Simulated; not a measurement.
CdTe (rocksalt): a relaxation of cell and atoms (PBEsol). It starts from a supercell of the PBEsol minimum, slightly strained and with each coordinate displaced at random by about 0.15 Å.

```yaml
crystal:
  lattice:
    - [-0.0594954508, 6.0157559219, 5.9036393443]
    - [5.8364987864, -0.0571807695, 5.901324663]
    - [5.842538477, 6.0194809312, -0.0632204601]
  atoms:
    - { symbol: Cd, position: [0.0154345913, 0.0162439039, -0.0158125983] }
    - { symbol: Te, position: [0.2418134467, 0.2427366363, 0.3066892529] }
    - { symbol: Cd, position: [-0.0132470871, 0.0003930907, 0.4985690346] }
    - { symbol: Te, position: [0.2712837498, 0.2560483798, 0.7423553805] }
    - { symbol: Cd, position: [-0.0329011353, 0.4755196704, 0.0176228586] }
    - { symbol: Te, position: [0.2534303513, 0.7547733185, 0.255691038] }
    - { symbol: Cd, position: [-0.0199453014, 0.5122073311, 0.4661449964] }
    - { symbol: Te, position: [0.2518623894, 0.7223986648, 0.7894112748] }
    - { symbol: Cd, position: [0.4926208122, 0.041268927, -0.0115684052] }
    - { symbol: Te, position: [0.7792164899, 0.2759945904, 0.192877401] }
    - { symbol: Cd, position: [0.4607502204, 0.0207229937, 0.4989170432] }
    - { symbol: Te, position: [0.7414725002, 0.2562208158, 0.7423996065] }
    - { symbol: Cd, position: [0.49716293, 0.5018408738, 0.0063259101] }
    - { symbol: Te, position: [0.7665930863, 0.7634378156, 0.2568557436] }
    - { symbol: Cd, position: [0.5098688936, 0.4980603441, 0.5026199067] }
    - { symbol: Te, position: [0.7808708521, 0.6873729283, 0.7533457437] }
kpoints:
  mp_grid: { grid: [4, 4, 4] }
hamiltonian:
  xc: pbesol
scf:
  occupations: { method: fermi_dirac, width: 0.05 }
relax:
  f_tol: 0.01
  cell: {}
  max_steps: 120
```

The trajectory has 7 recorded frames, each with positions in Å and forces in eV/Å. The last, and any step after a large change of cell, is solved on a basis re-selected at its cell; pressure is positive in compression.

Step 1: energy 0.0 meV/atom from step 1, largest force component 6.487 eV/Å, pressure +6.25 GPa
```xyz
16
Lattice="-0.0595 6.0158 5.9036 5.8365 -0.0572 5.9013 5.8425 6.0195 -0.0632" Properties=species:S:1:pos:R:3:forces:R:3 pbc="T T T"
Cd    0.0015   -0.0033    0.1880   -0.6548    0.0512   -0.1730
Te    3.1942    3.2869    2.8407   -1.5115   -2.3400    0.1277
Cd    2.9160    2.9214   -0.1074    0.0106    0.0368   -0.3869
Te    5.8155    6.0859    3.0657   -0.2636    0.2427   -0.1224
Cd    2.8803   -0.1190    2.6108    0.6871    0.6097    6.4708
Te    5.8840    3.0205    5.9342    0.2013    0.3410    0.7164
Cd    5.7142    2.6567    2.8755    0.9774    1.2542    0.2969
Te    8.8135    6.2257    5.7001    0.0482   -0.5274   -0.3318
Cd    0.1440    2.8915    3.1525   -0.1543    0.2030   -0.8640
Te    2.6914    5.8328    6.2168    0.5144    0.7852   -6.4873
Cd    3.0085    5.7738    2.8109   -0.5700    2.7886   -0.1850
Te    5.7888    8.9147    5.8425   -0.5556    0.5456   -0.1585
Cd    2.9364    3.0002    5.8962    0.1713   -0.1686   -0.3176
Te    5.9109    6.1141    9.0147    0.2773   -2.1819   -0.1942
Cd    5.8132    6.0643    5.9175    0.1069   -0.5612    0.3555
Te    8.3668    9.1930    8.6188    0.7154   -1.0789    1.2534
```

Step 2: energy -160.0 meV/atom from step 1, largest force component 1.052 eV/Å, pressure +0.56 GPa
```xyz
16
Lattice="-0.0532 6.1141 5.9783 5.9197 -0.0553 5.9801 5.9277 6.1239 -0.0630" Properties=species:S:1:pos:R:3:forces:R:3 pbc="T T T"
Cd   -0.0379    0.0060    0.1710   -0.0751   -0.0298   -0.0405
Te    3.1377    3.2494    2.8827   -0.3082   -0.5733    0.0328
Cd    2.9556    2.9790   -0.1332    0.0523   -0.0092   -0.1095
Te    5.8743    6.2216    3.0982   -0.1876    0.0124   -0.2051
Cd    2.9588   -0.0979    2.8148    0.1554    0.0768    1.0519
Te    5.9885    3.1010    6.0730    0.0123    0.1808    0.3606
Cd    5.8546    2.7492    2.9488    0.1996    0.3919    0.1782
Te    8.9433    6.2960    5.7552   -0.0080   -0.1575   -0.1493
Cd    0.1261    2.9491    3.1296   -0.1237    0.1432   -0.4559
Te    2.7868    6.0031    6.1196    0.2638    0.2319   -0.8851
Cd    3.0134    6.0023    2.8284   -0.1399    0.6784   -0.0294
Te    5.8309    9.1017    5.8912   -0.2110    0.2229    0.0343
Cd    2.9948    3.0332    5.9627   -0.0081    0.0762   -0.0793
Te    6.0192    6.0893    9.1101   -0.0078   -0.6450   -0.2946
Cd    5.9156    6.1327    6.0167   -0.0033   -0.2116    0.2154
Te    8.5673    9.2711    8.8318    0.3895   -0.3880    0.3754
```

Problem. Estimate where the relaxation ends.

Solution.
Step 3: energy -185.1 meV/atom from step 1, largest force component 0.378 eV/Å, pressure +0.43 GPa
```xyz
16
Lattice="0.0076 6.0410 5.9816 5.9661 0.0098 5.9784 6.0028 6.0736 -0.0255" Properties=species:S:1:pos:R:3:forces:R:3 pbc="T T T"
Cd   -0.0106    0.0179    0.0826   -0.0175    0.0021   -0.0365
Te    3.1518    3.1709    2.9373   -0.0955   -0.2170    0.0282
Cd    3.0059    3.0113   -0.0686    0.0422    0.0592    0.0308
Te    5.9232    6.1290    3.0597    0.0154   -0.0734   -0.0732
Cd    2.9734   -0.1117    2.9123    0.0589    0.1290    0.3779
Te    6.0490    3.1176    6.1149   -0.0387    0.0024    0.0215
Cd    5.9657    2.8687    3.0177    0.0164    0.2157    0.0552
Te    9.0394    6.2297    5.7740   -0.0166   -0.1404   -0.0321
Cd    0.0969    2.9368    3.0661   -0.0478    0.1056   -0.1182
Te    2.9250    6.0222    6.1240    0.1033    0.0284   -0.3056
Cd    3.0328    6.0155    2.8967   -0.0526    0.2228   -0.0017
Te    5.9508    9.0952    5.9138   -0.0321    0.0510    0.0190
Cd    3.0291    3.0521    5.9661   -0.0290    0.0710   -0.0771
Te    6.0782    6.0208    9.0058   -0.0507   -0.2285   -0.0634
Cd    6.0082    6.0996    6.0076   -0.0183   -0.0373    0.0830
Te    8.8052    9.0638    8.9262    0.1624   -0.1906    0.0921
```

Step 4: energy -193.6 meV/atom from step 1, largest force component 0.067 eV/Å, pressure -0.26 GPa
```xyz
16
Lattice="0.0065 6.0062 5.9942 5.9932 -0.0016 6.0021 6.0113 6.0316 -0.0193" Properties=species:S:1:pos:R:3:forces:R:3 pbc="T T T"
Cd    0.0108    0.0150    0.0209   -0.0016   -0.0164   -0.0131
Te    3.0678    3.0418    2.9947   -0.0480   -0.0249    0.0034
Cd    3.0173    3.0285   -0.0111    0.0002   -0.0129   -0.0042
Te    5.9935    6.0195    3.0084    0.0113    0.0168   -0.0110
Cd    3.0009    0.0114    2.9954    0.0110   -0.0403    0.0061
Te    6.0112    2.9968    6.0549   -0.0021    0.0171   -0.0391
Cd    6.0117    2.9987    3.0108    0.0030    0.0009    0.0046
Te    9.0126    6.0258    5.9154    0.0034    0.0092    0.0668
Cd    0.0080    2.9935    3.0196    0.0027   -0.0175   -0.0117
Te    3.0240    6.0150    6.0523   -0.0076    0.0126   -0.0355
Cd    3.0168    6.0099    2.9892    0.0045    0.0191   -0.0142
Te    6.0272    9.0472    5.9570   -0.0141   -0.0139    0.0248
Cd    3.0098    3.0130    6.0013    0.0110   -0.0112   -0.0067
Te    6.0399    5.9827    8.9977   -0.0298    0.0345    0.0030
Cd    6.0162    6.0331    6.0048    0.0074   -0.0151    0.0041
Te    8.9638    8.9782    8.9798    0.0488    0.0421    0.0227
```

Step 5: energy -194.6 meV/atom from step 1, largest force component 0.009 eV/Å, pressure -0.23 GPa
```xyz
16
Lattice="0.0024 5.9923 6.0006 6.0130 0.0003 6.0029 6.0188 6.0002 -0.0055" Properties=species:S:1:pos:R:3:forces:R:3 pbc="T T T"
Cd    0.0108    0.0016    0.0103   -0.0003   -0.0013   -0.0012
Te    3.0229    3.0010    3.0059   -0.0049   -0.0034    0.0005
Cd    3.0202    3.0017    0.0028   -0.0003   -0.0007    0.0016
Te    6.0254    5.9963    3.0071    0.0027    0.0008   -0.0013
Cd    3.0162   -0.0005    3.0067    0.0007   -0.0028    0.0018
Te    6.0254    2.9977    6.0145    0.0004    0.0009   -0.0046
Cd    6.0261    2.9970    3.0094   -0.0001    0.0014   -0.0004
Te    9.0345    5.9992    5.9972    0.0004   -0.0003    0.0089
Cd    0.0109    2.9931    3.0113    0.0010    0.0008   -0.0013
Te    3.0211    5.9954    6.0132   -0.0009   -0.0003   -0.0071
Cd    3.0205    5.9940    3.0032    0.0002    0.0022    0.0001
Te    6.0303    8.9967    6.0038   -0.0008   -0.0023    0.0023
Cd    3.0184    2.9978    6.0078    0.0003   -0.0008    0.0003
Te    6.0291    5.9917    9.0102   -0.0029    0.0014    0.0000
Cd    6.0278    5.9978    6.0091    0.0003   -0.0008   -0.0004
Te    9.0319    8.9888    9.0052    0.0043    0.0051    0.0008
```

Step 6: energy -194.7 meV/atom from step 1, largest force component 0.003 eV/Å, pressure +0.02 GPa
```xyz
16
Lattice="0.0004 5.9964 5.9956 5.9955 0.0001 5.9959 5.9960 5.9971 -0.0003" Properties=species:S:1:pos:R:3:forces:R:3 pbc="T T T"
Cd    0.0097   -0.0003    0.0079   -0.0002   -0.0002   -0.0002
Te    3.0081    2.9973    3.0060    0.0005   -0.0005   -0.0002
Cd    3.0084    2.9983    0.0080    0.0001    0.0007    0.0003
Te    6.0069    5.9964    3.0052   -0.0010   -0.0010    0.0008
Cd    3.0080   -0.0011    3.0049    0.0001    0.0022    0.0007
Te    6.0060    2.9984    6.0037    0.0002    0.0002    0.0004
Cd    6.0065    2.9970    3.0067    0.0006    0.0020    0.0002
Te    9.0035    5.9972    6.0045    0.0012   -0.0008   -0.0016
Cd    0.0116    2.9970    3.0069   -0.0012    0.0007   -0.0002
Te    3.0079    5.9965    6.0014    0.0012   -0.0002    0.0016
Cd    3.0086    5.9961    3.0046    0.0000    0.0009    0.0006
Te    6.0066    8.9946    6.0052   -0.0002    0.0009   -0.0019
Cd    3.0085    2.9982    6.0041   -0.0003   -0.0001   -0.0002
Te    6.0057    5.9961    9.0017    0.0006   -0.0013    0.0001
Cd    6.0059    5.9966    6.0034   -0.0007   -0.0005   -0.0001
Te    9.0056    8.9961    9.0018   -0.0009   -0.0030   -0.0002
```

Step 7: energy -194.9 meV/atom from step 1, largest force component 0.003 eV/Å, pressure +0.02 GPa
```xyz
16
Lattice="0.0004 5.9964 5.9956 5.9955 0.0001 5.9959 5.9960 5.9971 -0.0003" Properties=species:S:1:pos:R:3:forces:R:3 pbc="T T T"
Cd    0.0097   -0.0003    0.0079   -0.0002   -0.0002   -0.0002
Te    3.0081    2.9973    3.0060    0.0006   -0.0005   -0.0002
Cd    3.0084    2.9983    0.0080    0.0001    0.0007    0.0003
Te    6.0069    5.9964    3.0052   -0.0010   -0.0010    0.0008
Cd    3.0080   -0.0011    3.0049    0.0001    0.0022    0.0006
Te    6.0060    2.9984    6.0037    0.0002    0.0002    0.0004
Cd    6.0065    2.9970    3.0067    0.0006    0.0021    0.0002
Te    9.0035    5.9972    6.0045    0.0012   -0.0008   -0.0017
Cd    0.0116    2.9970    3.0069   -0.0012    0.0007   -0.0003
Te    3.0079    5.9965    6.0014    0.0012   -0.0002    0.0017
Cd    3.0086    5.9961    3.0046    0.0000    0.0008    0.0006
Te    6.0066    8.9946    6.0052   -0.0002    0.0009   -0.0019
Cd    3.0085    2.9982    6.0041   -0.0003    0.0000   -0.0002
Te    6.0057    5.9961    9.0017    0.0006   -0.0013    0.0001
Cd    6.0059    5.9966    6.0034   -0.0007   -0.0005   -0.0001
Te    9.0056    8.9961    9.0018   -0.0009   -0.0031   -0.0002
```

The walk took 6 steps and changed the volume by +2.4 %. The last SCF, on a fresh basis, lies 195 meV an atom below the first. Final cell: it is cubic, Fm-3m (No. 225); conventional cell a = 5.996 Å, 26.95 Å³ an atom. Around Cd lie 6 Te at 3.00 Å; around Te lie 6 Cd at 3.00 Å.

Wall time 2.2 min on 1 × NVIDIA H100 80GB HBM3 with 2 threads of AMD EPYC 7R13 Processor (Zen 3), on a shared host; peak host memory 1.3 GiB.

Note: simulated data, non-magnetic, for a generated structure that need not be the stable one.

Overlapping bands make a metal at that level, for which these meshes are coarse; small forces, stresses and energy differences are uncertain. A small overlap in a semilocal functional can be an artefact that a hybrid or GW lifts.
